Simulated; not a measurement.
# ZrSe2: the cell at several levels of theory

An exercise on one series of results from a longer session: the logs are not shown, and one member is left open.

Code: an electronic-structure code. PAW datasets, plane waves, zero pressure. The structure was generated, not taken from experiment, and needn't be the ground state; spin polarisation is off.

## The structure to begin with

The sheet's in-plane cell has a = 4.315 Å, b = 4.315 Å (γ = 120.0°), and its outermost atoms lie 3.51 Å apart along the normal. Around Zr lie 6 Se at 3.05 Å; around Se lie 3 Zr at 3.05 Å.

The structure in full:

```cif
data_structure
_symmetry_space_group_name_H-M 'P 1'
_symmetry_Int_Tables_number 1
_cell_length_a 4.3154
_cell_length_b 4.3154
_cell_length_c 18.0000
_cell_angle_alpha 90.000
_cell_angle_beta 90.000
_cell_angle_gamma 120.000
_cell_volume 290.30
loop_
_atom_site_label
_atom_site_type_symbol
_atom_site_fract_x
_atom_site_fract_y
_atom_site_fract_z
_atom_site_occupancy
Zr1 Zr 0.00000 0.00000 0.50000 1
Se1 Se 0.33333 0.66667 0.59742 1
Se2 Se 0.66667 0.33333 0.40258 1
```
Two periodic directions, a and b.

Set-up of the first run:

File input.yaml:

```yaml
crystal:
  lattice:
    - [4.31539988, 0.0, 0.0]
    - [-2.15769994, 3.7372459236, 0.0]
    - [0.0, 0.0, 18.0]
  atoms:
    - { symbol: Zr, position: [0.0, 0.0, 0.5] }
    - { symbol: Se, position: [0.3333333333, 0.6666666667, 0.5974172821] }
    - { symbol: Se, position: [0.6666666667, 0.3333333333, 0.4025827179] }
  periodic: [true, true, false]
kpoints:
  mp_grid: { grid: [6, 6, 1] }
hamiltonian:
  xc: pbe
scf:
  occupations: { method: fermi_dirac, width: 0.02 }
relax:
  f_tol: 0.005
  cell: {}
```

Among the steps run: PBE: cell and atoms; Relaxing with r2SCAN; Relaxation with PBEsol; Relaxation with LDA; Relaxing with HSE06.

One table of the session follows, with a row left open; its other results are not shown here.

It belongs to the step «The cells side by side». 

| level | a (Å) | area (Å²/atom) |
| --- | --- | --- |
| PBE | 3.807 | 4.184 |
| r2SCAN | 3.811 | 4.193 |
| PBEsol | 3.739 | 4.035 |
| LDA | 3.709 | 3.971 |
| HSE06 | ? | ? |

Q: Estimate the row for HSE06 from the others.

The run gave: a (Å): 3.797; area (Å²/atom): 4.162. In the column «a (Å)» it lies between PBEsol (3.739) and PBE (3.807).

In words: The first relaxation changed the area by -22.2 % from the start. The area runs from LDA (least) to r2SCAN (most), a spread of 5.6 %, or 2.8 % in length if all axes shared it alike. LDA's area lies 5.1 % below PBE's. The meshes differ: PBE 6×6×1, r2SCAN 12×12×1, PBEsol 12×12×1, LDA 12×12×1, HSE06 6×6×1.

Limits of these values: Warnings in the runs' records: band table not solved further, slab cell height set.

Wall times with 3 atoms in the input: r2SCAN relaxation, 13 s; PBEsol relaxation, 27 s; LDA relaxation, 28 s; PBE relaxation, 42 s; HSE06 relaxation, 2.3 min. They ran on one NVIDIA H100 GPU, with 2 threads of AMD EPYC 7R13 (Zen 3). Each time covers all that its run computed. The hosts were shared with other jobs. The program was a development build.
